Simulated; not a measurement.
A generator proposed this cell of Al3Cu.

```xyz
4
Lattice="-1.9535 1.9535 3.9070 1.9535 -1.9535 3.9070 1.9535 1.9535 -3.9070" Properties=species:S:1:pos:R:3 pbc="T T T"
Al    0.0000    0.0000    0.0000
Al    0.0000    1.9535    1.9535
Al    1.9535    0.0000    1.9535
Cu    0.0000    0.0000    3.9070
```

The calculation used DFT PBE, scalar-relativistic, plane waves, PAW. Plane waves to 420 eV, a k mesh through Γ of 6×6×6 on the computed 4-atom cell and Gaussian smearing (0.10 eV); no spin polarisation.

The zero of energy is the elements' standard structures at the same level; no fitted shifts are applied.

Question: What does a single point on this coarse mesh give?

Answer: The pressure is 1.7 GPa (the mean over three directions, positive in compression), the largest force is 0.00 eV/Å (symmetry fixes the atoms), and the energy is −0.04 eV/atom against the elements. The shortest distance is 2.76 Å.

Question: Is it a good guess?

Answer: A good one: relaxing gains under 0.1 eV/atom (the start's value is from the coarse mesh, so the gain is rough) in 5 ionic steps and ends at −0.04 eV/atom on the finer mesh. The symmetry stays I4/mmm (No. 139). The end has the TiAl3 (D0_22) type. The volume per atom grows by 1.9 %, from 14.9 to 15.2 Å³. The shortest distance goes from 2.76 Å (Al–Cu and Al–Al) to 2.78 Å (Al–Cu and Al–Al). Conventional cell: a = 3.928 Å, c = 7.873 Å. Al on a site of symmetry 4/mmm is surrounded by 4 Cu at 2.78 Å and 8 Al at 2.78 Å; Al on a site of symmetry -4m2 has 8 Al at 2.78 Å and 4 Cu at 2.78 Å; Cu is surrounded by 12 Al at 2.78 Å.

The last run used a 16×16×16 mesh for its 4-atom cell and Gaussian smearing of 0.10 eV. The k mesh leaves some 4 meV/atom of noise in the energy of each metallic cell. The relaxation can't lower the symmetry of the start, and the grade says only how near the guess is to its own end. Symmetry constrained the relaxation, so the result can be a saddle point. Another cell of Al3Cu relaxed alike, in R-3m, lies 15 meV/atom lower, so this cell isn't the stable form at this level.

Wall times with 4 atoms in the input, where recorded: PBE single point, 1.2 s; PBE cell relaxation (2 runs), 69 to 96 s each. They ran on one thread of Intel Xeon Platinum 8488C (Sapphire Rapids). Launch command: `dft run input.yaml --threads 1 --pin off --max-ram 2560MiB --backend cpu --events-out ev --progress --plain --runs-dir out`. Each time covers all that its run computed. The hosts were shared with other jobs. The program was a development build.
